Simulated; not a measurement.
# Relaxation of CuTe2, part 2 of 2

The start is CuTe2, a structure type of another compound, with these elements put in. Where does it settle when we relax cell and atoms, and what is it like there?

DFT, PBE, no spin polarisation, plane waves, PAW. Relaxing cell and atoms. The steps go on from the part before.

## Step 7: Summary of results

The summary covers parts 1 to 2.

```
                                                 quantity                                                                      value
                                                    moves                                                                          5
                                            energy gained                                                              65.6 meV/atom
                                             largest move                                                                0.03 Å (Te)
                     space group (0.01 Å), before / after                                                                Pa-3 / Pa-3
                                                     cell  a = 6.655 Å, b = 6.655 Å, c = 6.655 Å, α = 90.00°, β = 90.00°, γ = 90.00°
                                                   volume                                                    24.57 Å³/atom (+10.7 %)
                                      pressure at the end                                                                   0.00 GPa
           formation energy (elements from separate runs)                                                               0.01 eV/atom
                                                character                                                                      metal
density of states, mean within 0.25 eV of the Fermi level                                                        9.1 per eV per cell
                                            Bader charges                                                       Te -0.10, Cu +0.20 e
```

In words: The volume grew by 10.7 %, and the largest move of an atom is 0.03 Å apart from the change of the cell; the energy fell by 65.6 meV per atom. The run held to 24 symmetry operations, so a lower structure without them is not ruled out. It is a metal; within 0.25 eV of the Fermi level the density of states averages 9.1 per eV per cell, mostly Te p (75 %) and Cu d (19 %). Against the elements' reference phases (Te trigonal tellurium, Cu fcc; separate runs with the same functional) the formation energy is 0.01 eV per atom, too near zero to call. Cu loses most charge (+0.20 e on average) and Te gains most (-0.10 e).

Cost: the run behind this (12 atoms in its input) took 4.4 min of wall time on 2 threads of Arm Neoverse N1, with a peak memory of 0.91 GiB. Launch command: `dft run input.yaml --threads 2 --pin off --max-ram 2560MiB --backend cpu --events-out ev --progress --plain --runs-dir out`. The host was shared, and the program was a development build.
